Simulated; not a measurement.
# SnGeTe2: the band gap up the ladder of functionals

One table from this session's results is given with a row withheld; the runs are named, their logs left out.

Code: an electronic-structure code. PAW datasets, plane waves. All values are calculated for a non-magnetic cell, which may be hypothetical.

## The cell

The cell was relaxed beforehand with r2SCAN.

Space group Cm (No. 8), monoclinic; conventional cell a = 7.927 Å, b = 4.327 Å, c = 7.524 Å, β = 108.3°, 30.63 Å³ an atom. Near Ge stand 3 Te at 2.83–2.84 Å; near Te stand 2 Ge at 2.84 Å and 3 Sn at 3.03–3.40 Å; near Sn stand 6 Te at 3.01–3.40 Å; near Te stand 1 Ge at 2.83 Å and 3 Sn at 3.01–3.36 Å.

The structure in full:

Space group Cm (No. 8). a = 7.927 Å, b = 4.327 Å, c = 7.524 Å, α = 90.00°, β = 108.30°, γ = 90.00°
```json
{"atom": "Ge", "site": "2a", "symmetry": "m", "x": "0.4844", "y": "0.0000", "z": "0.4967"}
{"atom": "Te", "site": "2a", "symmetry": "m", "x": "0.2951", "y": "0.5000", "z": "0.2780"}
{"atom": "Sn", "site": "2a", "symmetry": "m", "x": "0.4986", "y": "0.5000", "z": "0.9972"}
{"atom": "Te", "site": "2a", "symmetry": "m", "x": "0.2849", "y": "0.0000", "z": "0.7491"}
```

The first run:

input.yaml reads:

```yaml
crystal:
  lattice:
    - [3.9636431794, -2.1635387757, -0.0122920549]
    - [3.9636431794, 2.1635387757, -0.0122920549]
    - [-2.3406346519, 0.0, 7.1510204111]
  atoms:
    - { symbol: Ge, position: [0.5156408986, 0.5156408986, 0.5032874954] }
    - { symbol: Te, position: [0.2049284926, 0.2049284926, 0.7220039698] }
    - { symbol: Sn, position: [0.0013685583, 0.0013685583, 0.0028272562] }
    - { symbol: Te, position: [0.7150620305, 0.7150620305, 0.2508812685] }
kpoints:
  mp_grid: { grid: [8, 8, 4] }
  band_path:
    path:
      - [[0.0, 0.0, 0.0], [-0.3326347970274, 0.3326347970274, 3.526190955614e-18]]
      - [[0.3326347970274, 0.6673652029726, -1.484697969047e-16], [0.5, 0.5, -1.484697969047e-16], [0.0, 0.0, 0.0], [0.5, 0.5, -0.5], [0.3052959642592, 0.6947040357408, -0.5]]
      - [[-0.3052959642592, 0.3052959642592, -0.5], [-3.040069711492e-20, -1.01927047706e-19, -0.5], [0.0, 0.0, 0.0]]
      - [[4.051158616262e-17, 0.5, -0.5], [0.0, 0.0, 0.0], [1.303147385418e-17, 0.5, -7.423489845235e-17]]
    npoints: 10
hamiltonian:
  xc: pbe
scf:
  occupations: { method: fermi_dirac, width: 0.02 }
  n_extra_bands: 5
output:
  forces: true
  stress: true
  eigenvalues: true
```

The run is started by

```bash
dft run input.yaml --threads 2 --pin off --max-ram 29491MiB --backend cpu --events-out ev --progress --plain --runs-dir out
```

Steps of the session up to this table: PBE band path; r2SCAN; Single point with HSE06; PBE+SOC at the same geometry; One-shot GW from PBE; PBE0.

One of the session's tables, all rows but one given; the rest of the session is left out.

```
                     level  gap (eV)
                       PBE      0.46
                    r2SCAN      0.56
                     HSE06         ?
                   PBE+SOC      0.32
G0W0@PBE (365 empty bands)      0.58
                      PBE0      1.20
```

Estimate the missing values for HSE06.

**Answer.** gap (eV): 0.71. In the column «gap (eV)» it lies between G0W0@PBE (365 empty bands) (0.58) and PBE0 (1.20).

Meshes: PBE 8×8×4, r2SCAN 8×8×4, HSE06 6×6×4, PBE+SOC 8×8×4, PBE0 6×6×4

PBE reaches 80 % of the G0W0@PBE value, and r2SCAN 97 %. PBE0 lies 0.49 eV above HSE06, which differs from it by screening the long-range exchange. No extrapolation in bands, cutoff or mesh was made for G0W0.

Caveats from the session: Warnings in the runs' records: stress scf threshold loose, stress exchange threshold loose.

Timing: 6 timed runs behind this (inputs of 4 atoms) took 21 s to 2.2 min of wall time each (median 29 s), on 2 threads of AMD EPYC 7R13 (Zen 3), plus one NVIDIA H100 GPU for 4 of the runs. Of these: PBE band structure, 21 s on 2 threads; r2SCAN single point, 30 s on 2 threads; PBE0 single point, 2.1 min on one NVIDIA H100 GPU, with 2 threads; HSE06 single point, 2.2 min on one NVIDIA H100 GPU, with 2 threads. Each time covers all that its run computed. The hosts were shared, so the times are rough. The program was a development build.
